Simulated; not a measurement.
**A Zn vacancy next to an O vacancy in wurtzite ZnO, 94 atoms, charge 0**

Computed with DFT, PBEsol, PAW, plane waves.

Command:

```sh
dft run in.yaml --threads 8 --pin off --max-ram 118750MiB --runs-dir r --events-out ev --progress --plain --backend cuda --devices 0, --max-vram 170GiB
```

The input less its lattice and atoms:

```yaml
crystal:
  symmetry: { detect: false }
kpoints:
  mp_grid: { grid: [1, 1, 1], shift: [0.25, 0.25, 0.25] }
hamiltonian:
  xc: pbesol
scf:
  occupations: { method: fermi_dirac, width: 0.01 }
relax:
  f_tol: 0.03
  max_steps: 80
  escape_saddle: false
  adjacent_minimum: "off"
output:
  forces: true
  eigenvalues: true
  populations: true
```

Start:

```
Zn O
1.0
     9.68977    0.00000    0.00000
     0.00000   11.18878    0.00000
     0.00000    0.00000   10.42904
Zn O
47 47
Direct
  0.16922 0.08440 0.24873
  0.16537 0.08368 0.75126
  0.00132 0.33636 0.24521
  0.00068 0.33369 0.75389
  0.49973 0.08407 0.24606
  0.50026 0.08512 0.74770
  0.33480 0.33468 0.25066
  0.33308 0.33152 0.74955
  0.16863 0.58377 0.24904
  0.16978 0.58269 0.74624
  0.99964 0.82857 0.25233
  0.99879 0.83587 0.74975
  0.82838 0.08279 0.24746
  0.83371 0.08902 0.74886
  0.66523 0.33260 0.25141
  0.66597 0.33115 0.74883
  0.50130 0.58330 0.24776
  0.49792 0.58260 0.75245
  0.33761 0.83407 0.24910
  0.32972 0.83514 0.74669
  0.83374 0.57956 0.25051
  0.83190 0.58473 0.75274
  0.66730 0.83451 0.25007
  0.66921 0.83593 0.74649
  0.00414 0.16576 0.50059
  0.00214 0.16724 0.00130
  0.33139 0.16532 0.50068
  0.33246 0.16729 0.99704
  0.16684 0.41534 0.50174
  0.17086 0.42076 0.99980
  0.00048 0.66690 0.49796
  0.00062 0.66629 0.00146
  0.66641 0.16776 0.50192
  0.66902 0.16671 0.99853
  0.49902 0.41856 0.99709
  0.33300 0.66834 0.49983
  0.33233 0.66767 0.00112
  0.16855 0.91642 0.49750
  0.16655 0.91727 0.00285
  0.83299 0.41809 0.49857
  0.83119 0.41829 0.00096
  0.66560 0.66663 0.49867
  0.66527 0.66586 0.99572
  0.49727 0.91841 0.49657
  0.49734 0.91762 0.99821
  0.83313 0.92016 0.49932
  0.83170 0.91591 0.99843
  0.99702 0.16549 0.18652
  0.00191 0.16668 0.68681
  0.33602 0.16478 0.18724
  0.33150 0.16620 0.68870
  0.16587 0.41258 0.18917
  0.16592 0.41614 0.69198
  0.99808 0.66822 0.18838
  0.00005 0.66934 0.68628
  0.66831 0.16545 0.18722
  0.66866 0.16721 0.69447
  0.49947 0.41579 0.18430
  0.50437 0.41591 0.69058
  0.33499 0.66641 0.18804
  0.33040 0.66870 0.68670
  0.17065 0.91616 0.18903
  0.17138 0.91691 0.68833
  0.83057 0.41746 0.19069
  0.83379 0.41784 0.69039
  0.66650 0.66736 0.18961
  0.66691 0.66855 0.68714
  0.50134 0.91919 0.18976
  0.50172 0.91354 0.68844
  0.83442 0.91580 0.18937
  0.83280 0.91635 0.68740
  0.16789 0.08350 0.43834
  0.17089 0.08444 0.93880
  0.99919 0.33494 0.43694
  0.99987 0.33367 0.93890
  0.50061 0.08474 0.44137
  0.50008 0.08392 0.93828
  0.33552 0.33361 0.93927
  0.16686 0.57860 0.44210
  0.16883 0.58203 0.93460
  0.00107 0.83352 0.44010
  0.99767 0.83429 0.94107
  0.83479 0.08679 0.43972
  0.83439 0.08190 0.93882
  0.66481 0.33575 0.44251
  0.66545 0.33631 0.93559
  0.50172 0.58316 0.43589
  0.49988 0.58188 0.93709
  0.33482 0.83086 0.43833
  0.33415 0.82972 0.93716
  0.82970 0.58118 0.43895
  0.83228 0.57872 0.93789
  0.66836 0.83238 0.44198
  0.66391 0.83236 0.93970
```

Steps:

| step | energy less the first (eV) | largest force component (eV/Å) |
| --- | --- | --- |
| start | 0.000 | 1.209 |
| 1 | -1.075 | 1.066 |
| 2 | -2.117 | 0.399 |
| 3 | -2.272 | 0.147 |
| 4 | -2.315 | 0.083 |
| 5 | -2.324 | 0.027 |
| 6 | -2.324 | 0.027 |

End:

```
Zn O
1.0
     9.68977    0.00000    0.00000
     0.00000   11.18878    0.00000
     0.00000    0.00000   10.42904
Zn O
47 47
Cartesian
  1.6099 0.9356 2.6066
  1.5759 0.9194 7.8673
  9.6744 3.7378 2.6106
  9.6504 3.7153 7.8518
  4.8776 0.9223 2.5937
  4.8929 0.9259 7.8464
  3.2890 3.7653 2.0206
  3.2325 3.7322 7.8543
  1.6327 6.5553 2.5957
  1.6411 6.5712 7.8472
  9.6863 9.3350 2.5895
  0.0032 9.3178 7.8301
  8.0624 0.9426 2.6182
  8.0763 0.9237 7.8234
  6.4447 3.7503 2.6137
  6.4614 3.7334 7.7423
  4.8663 6.5129 2.6193
  4.8531 6.5348 7.7373
  3.2442 9.3106 2.6188
  3.2387 9.3400 7.8166
  8.0753 6.5303 2.6007
  8.0707 6.5255 7.7980
  6.4752 9.3051 2.6021
  6.4665 9.3179 7.8065
  9.6645 1.8788 5.2287
  9.6746 1.8662 0.0254
  3.2622 1.4465 5.3768
  3.2338 1.7963 10.4011
  1.2652 4.9020 5.3780
  1.5607 4.7020 10.4002
  9.6586 7.5105 5.2117
  9.6743 7.4656 0.0060
  6.4764 1.9001 5.2009
  6.4779 1.8720 10.4245
  4.9113 4.7082 10.1953
  3.2868 7.4567 5.1998
  3.2512 7.4777 10.4251
  1.5897 10.2357 5.2179
  1.6138 10.2355 0.0205
  7.9542 4.6562 5.1779
  8.0624 4.6754 0.0011
  6.4310 7.3951 5.1780
  6.4717 7.4696 10.4093
  4.8922 10.1787 5.1977
  4.8588 10.2339 0.0073
  8.0724 10.2606 5.2227
  8.0760 10.2602 10.4288
  0.0046 1.8728 1.9960
  0.0038 1.8682 7.1967
  3.2410 1.8544 1.9943
  3.2207 1.8524 7.2345
  1.6112 4.6755 1.9907
  1.6061 4.6642 7.2346
  0.0092 7.4681 1.9760
  0.0150 7.4582 7.1822
  6.4616 1.8614 1.9556
  6.4750 1.8446 7.1770
  4.9088 4.7035 1.8256
  4.8277 4.6558 7.5266
  3.2320 7.4661 1.9568
  3.2211 7.4907 7.1755
  1.6275 10.2651 1.9909
  1.6124 10.2698 7.1889
  8.0936 4.6757 1.9611
  8.0991 4.6683 7.1550
  6.4861 7.4643 1.9420
  6.4812 7.4744 7.1601
  4.8537 10.2487 1.9789
  4.8507 10.2680 7.1734
  8.0794 10.2696 1.9690
  8.0903 10.2528 7.1939
  1.6102 0.9589 4.5895
  1.5947 0.9180 9.8244
  0.0249 3.7320 4.5841
  9.6816 3.7216 9.8082
  4.8729 0.8992 4.5742
  4.8600 0.9172 9.8050
  3.1922 3.7052 9.9099
  1.6154 6.5711 4.5762
  1.6157 6.5516 9.8061
  9.6869 9.3434 4.5646
  0.0030 9.3243 9.7996
  8.0980 0.9157 4.5850
  8.0887 0.9276 9.7925
  6.5274 3.6484 4.5038
  6.5226 3.6972 9.7623
  4.8339 6.6429 4.5082
  4.8521 6.6066 9.7590
  3.2139 9.3667 4.5882
  3.2289 9.3468 9.7883
  8.1046 6.5238 4.5744
  8.0856 6.5292 9.7717
  6.5027 9.3115 4.5704
  6.4721 9.3395 9.7783
```

Self-consistency was reached.

Time: 6.1 s of wall time on one NVIDIA GB200 with 8 processor threads, on a host shared with other runs; peak host memory 2 GiB.

How much energy did the relaxation gain, and which atom moved most?

2.32 eV in 6 steps, from a start with small random displacements; atom 7 (Zn) moved 0.60 Å, the median atom 0.05 Å (drift of the whole cell removed).

The one k point has no symmetry partners, which can distort the end along one axis.
